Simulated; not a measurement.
Calculated XPS core lines for SiC

Cell: a COD entry, ions relaxed with PBE at fixed cell, repeated to a supercell; a hole's nearest image is 6.2 Å away.

```cif
data_SiC
_symmetry_space_group_name_H-M 'F-43m'
_symmetry_Int_Tables_number 216
_cell_length_a 4.3580
_cell_length_b 4.3580
_cell_length_c 4.3580
_cell_angle_alpha 90.000
_cell_angle_beta 90.000
_cell_angle_gamma 90.000
loop_
_atom_site_label
_atom_site_type_symbol
_atom_site_symmetry_multiplicity
_atom_site_Wyckoff_symbol
_atom_site_fract_x
_atom_site_fract_y
_atom_site_fract_z
Si1 Si 4 a 0.0000 0.0000 0.0000
C9 C 4 c 0.2500 0.2500 0.2500
```

One atom of each set is listed; the run and its k-mesh use a cell of 16 atoms with edges of 6.16, 6.16, 6.16 Å.

All values are calculated (DFT, PBE, plane waves and PAW, scalar-relativistic, 420 eV cutoff, Γ-centred 4×4×4 k-points, fixed occupations), not measured.

Each value is a total-energy difference between the cell with one core hole and the ground state (ΔSCF), counted from the top of the valence band. The cell with the hole is spin-polarised, as the shell with the hole is left with one unpaired spin. The periodic images are corrected with the calculated ε∞ = 6.95.

(1) Give the Si 2p, C 1s lines of each distinct site.

The program doubts some values: the cell is too small to check the potential alignment. Absolute PBE values can be off by an eV or more. Multiplets, satellites and widths aren't calculated.

## Answers

(1) 

| line | atom | first shell | E_B (eV) | j = l + ½ / j = l − ½ (eV) |
| --- | --- | --- | --- | --- |
| Si 2p | 1 | 4 C at 1.89 Å | 99.5 | 99.3 / 99.9 |
| C 1s | 9 | 4 Si at 1.89 Å | 281.3 | – |

For p, d and f shells E_B is the weighted mean of the two lines, whose splitting comes from the free atom's Dirac orbitals.

Cost: a run of the calculation behind this (16 atoms in its input) took 31 s of wall time on one thread of Arm Neoverse V2. Launch command: `dft run input.yaml --threads 1 --pin off --max-ram 2560MiB --backend cpu --events-out ev --progress --plain --runs-dir out`. The host was shared, and the program was a development build.
